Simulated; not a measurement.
## Pt, simple cubic: geometry optimisation

Method: DFT, PBE, plane waves (420 eV) with PAW, scalar-relativistic.

k-point mesh 12×12×12, Fermi-Dirac smearing 0.05 eV, starting moments 1.00 μB. Cell and atoms relax.

Starting structure:

```yaml
crystal:
  lattice:
    - [2.53562, 0.00000, 0.00000]
    - [0.00000, 2.53562, 0.00000]
    - [0.00000, 0.00000, 2.53562]
  atoms:
    - { symbol: Pt, position: [0.00000, 0.00000, 0.00000] }
```

**Question.** The pressure at the start is 25.3 GPa. By how much does the volume change?

**Answer.** From 16.30 to 18.08 Å³ per atom, 10.9 %. The final cell has a = 2.625 Å.

**Question.** How much energy does the relaxation gain?

**Answer.** 126.1 meV per atom.

**Question.** Which magnetic state does it end in?

**Answer.** non-magnetic.

Cost: a run of the PBE relaxation behind this took 7.3 s of wall time on 2 threads of Intel Xeon Platinum 8375C (Ice Lake), with a peak memory of 0.35 GiB. The host was shared, so the time is rough. The program was a development build.
